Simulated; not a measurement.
# Two self-consistent states of CoPdO2

Aim: solve CoPdO2 (a cell strained and shaken away from equilibrium) from each of its saved states, at one geometry and mesh, and see which is lowest and how they differ.

All numbers below are computed with an electronic-structure code (DFT, PBE, with U_eff = 5.65 eV on Co d, plane waves, PAW).

## 1. The system as given

Cell: a = 2.828 Å, b = 2.923 Å, c = 6.150 Å, α = 105.01°, β = 103.95°, γ = 58.71°. First neighbours, in Å: Pd1: 2 O at 1.82 to 1.91; Co2: 5 O at 1.84 to 2.01; O3: 1 Pd at 1.82, 3 Co at 1.84 to 2.01; O4: 1 Pd at 1.91, 2 Co at 1.99 to 2.00.

Structure file:

```cif
data_structure
_symmetry_space_group_name_H-M 'P 1'
_symmetry_Int_Tables_number 1
_cell_length_a 2.8282
_cell_length_b 2.9232
_cell_length_c 6.1503
_cell_angle_alpha 105.012
_cell_angle_beta 103.949
_cell_angle_gamma 58.708
_cell_volume 41.62
loop_
_atom_site_label
_atom_site_type_symbol
_atom_site_fract_x
_atom_site_fract_y
_atom_site_fract_z
_atom_site_occupancy
Pd1 Pd 0.95460 0.09293 0.01065 1
Co1 Co 0.43666 0.50564 0.47847 1
O1 O 0.11699 0.08801 0.31537 1
O2 O 0.86736 0.83708 0.69176 1
```

The states: A, no atom with a moment over 0.3 μB (no spin polarisation); B, Co2 up (collinear spin). Each run reads its own saved solution as saved_state.

## 2. Run from state A

input.yaml reads:

```yaml
crystal:
  lattice:
    - [1.362268, 2.478514, -0.00775]
    - [-1.457667, 2.533593, -0.0314]
    - [0.081344, -1.718053, 5.904873]
  atoms:
    - { symbol: Pd, position: [0.954597, 0.092932, 0.010649] }
    - { symbol: Co, position: [0.436655, 0.505642, 0.478471] }
    - { symbol: O, position: [0.116992, 0.088014, 0.315368] }
    - { symbol: O, position: [0.867361, 0.837079, 0.691757] }
kpoints:
  mp_grid: { grid: [7, 7, 3], shift: [0.0, 0.5, 0.5] }
magnetization:
  spin_polarized: false
scf:
  occupations: { method: fermi_dirac, width: 0.0291 }
  lower_state_search: "off"
  max_iter: 200
hamiltonian:
  pseudopotentials: { kind: paw }
  xc: pbe
  hubbard:
    sites: [{ species: Co, l: d, u_eff: 5.65 }]
    projectors: all-electron-ortho-atomic
basis:
  ecutwfc: 420
  fft_grid_basis: typed
output:
  forces: true
  stress: true
  eigenvalues: true
  bader: true
  populations: true
  elf: true
  write_potential: true
  volumetric_format: npy
  dos:
    e_range: [-12, 8]
    de: 0.05
    projected: { site_lists: { Co: [Co], O: [O], Pd: [Pd] } }
checkpoint:
  read: saved_state
```

## 4. State B: the run

input.yaml: that of step 2 with these lines changed.

```diff
@@ -6,4 +6,4 @@
   atoms:
-    - { symbol: Pd, position: [0.954597, 0.092932, 0.010649] }
-    - { symbol: Co, position: [0.436655, 0.505642, 0.478471] }
+    - { symbol: Pd, position: [0.954597, 0.092932, 0.010649], spin: 1.0 }
+    - { symbol: Co, position: [0.436655, 0.505642, 0.478471], spin: 3.0 }
     - { symbol: O, position: [0.116992, 0.088014, 0.315368] }
@@ -13,3 +13,3 @@
 magnetization:
-  spin_polarized: false
+  spin_polarized: true
 scf:
```

(Steps that only read results are left out.)

What does the calculation give? Wanted: for each run, free energy; largest site moment; size of the net moment; gap; pressure; largest force.

As calculated:

| state | free energy (meV/atom) | largest site moment (μB) | size of the net moment (μB/cell) | gap (eV) | pressure (GPa) | largest force (eV/Å) | SCF cycles |
| --- | --- | --- | --- | --- | --- | --- | --- |
| A | 95.8 | – | – | metal | 11.3 | 4.52 | 12 |
| B | 0.0 | 2.45 | 2.02 | metal | 29.4 | 3.28 | 20 |

What this shows: State B wins by 95.8 meV per atom over A. At the same volume their pressures differ by 18.1 GPa, the state with the larger moments having the higher pressure, so it wants the larger volume, as magnetism tends to expand a lattice. Not all runs allow spin: where it is off, the gap in energy is mostly the cost of forbidding moments, not two ends of one search.

Limits of this run: an odd count of electrons without spin polarisation forces a partly filled band; the k mesh is coarse if the cell is a metal.

Run times: of two timed runs behind this (inputs of 4 atoms), the shorter took 36 s of wall time and the longer 51 s, on one thread (processor not recorded). The program was a development build.
